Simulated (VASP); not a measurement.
Input of a VASP 6.6.1 run:

File INCAR:

```
SYSTEM = CoSi2
ALGO = Normal
DIPOL = 0.5 0.5 0.500
EDIFF = 1E-7
ENCUT = 520
GGA = PE
IDIPOL = 3
ISIF = 2
ISMEAR = 1
KPAR = 2
LASPH = .True.
LCHARG = .True.
LDIPOL = .True.
LREAL = .False.
LVACPOTAV = .True.
LVHAR = .True.
LWAVE = .False.
NELM = 100
PREC = Accurate
SIGMA = 0.1
```

File KPOINTS:

```
k-points
0
Gamma
  10 10 1
  0 0 0
```

The input POSCAR:

```
CoSi2                                   
1.0
    3.8668983000      0.0000000000      0.0000000000
   -1.9334491000      3.3488322000      0.0000000000
    0.0000000000      0.0000000000     30.4797357100
  Si              Co            
     4     2
Direct
     0.6666669999999968    0.3333330000000032    0.4291145275154664
     0.0000000000000000    0.0000000000000000    0.4748336436539997
     0.3333340000000007    0.6666659999999993    0.5251663563460003
     0.6666669999999968    0.3333330000000032    0.5708854724845336
     0.3333340000000007    0.6666659999999993    0.4498849619612548
     0.0000000000000000    0.0000000000000000    0.5501150380387452
```

Potentials or basis: VASP PAW PBE potentials, release 64 (Si, Co).

The run is started by

```console
$ cat potpaw_PBE.64/Si/POTCAR potpaw_PBE.64/Co/POTCAR > POTCAR
$ mpirun -np 2 vasp_std > vasp.out
```

Predict the work function of the upper face.

5.12 eV.

Estimate the work function of the lower face.

5.12 eV.

What does it give for the largest force?

0.011 eV/Å.

Estimate the band gap on the k mesh.

none (metal or under the smearing width).

Forces on the atoms (eV/Å):
```
Si   0.000  0.000  0.003
Si   0.000  0.000 -0.011
Si   0.000  0.000  0.011
Si   0.000  0.000 -0.003
Co   0.000  0.000 -0.010
Co   0.000  0.000  0.010
```

Spin polarisation is off, so any magnetic state and its effect on volume and gap are missing.

Timing: the VASP run behind this took 1.7 min of wall time on 2 MPI ranks of AMD EPYC 9R14 (Zen 4). The host was shared, so the time is rough.
